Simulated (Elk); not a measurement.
A metal with nuclear charge 77.42 (Ir–Pt)

Fractional nuclear charges stand for the mean of neighbouring elements (the virtual-crystal approximation); no such atom exists.

Elk 11.2.3 (with local patches), all-electron APW+lo, LDA, scalar-relativistic bands, R·Kmax = 7.5, lmax = 8, energies extrapolated to zero smearing, Fermi–Dirac smearing of 0.082 eV, spheres of 2.45 bohr, meshes bcc 17×17×17, fcc 17×17×17, hcp 16×16×9; all structures at 15.74 Å³/atom, hcp at c/a = 1.62. For eight real non-magnetic metals such differences agreed with a second LAPW code within 2 meV/atom on the same meshes, but the meshes themselves leave up to 10 meV/atom. N(EF) comes from the interpolated density of states. The volume was set, not relaxed.

**Question.** Which structure is lowest at this volume?

**Answer.** fcc, 90 meV/atom below hcp:

```tsv
structure	E − E(bcc, no spin) (meV/atom)	N(EF), interpolated DOS (states/eV/atom)
bcc	0.0	2.06
fcc	-366.5	1.60
hcp	-276.8	1.89
```

Timing: 3 timed runs behind this needed 48 s to 2 min of wall time each, on one thread of Arm Neoverse N1. Launch command: `OMP_NUM_THREADS=1 elk`. The hosts were shared, so the times are rough.
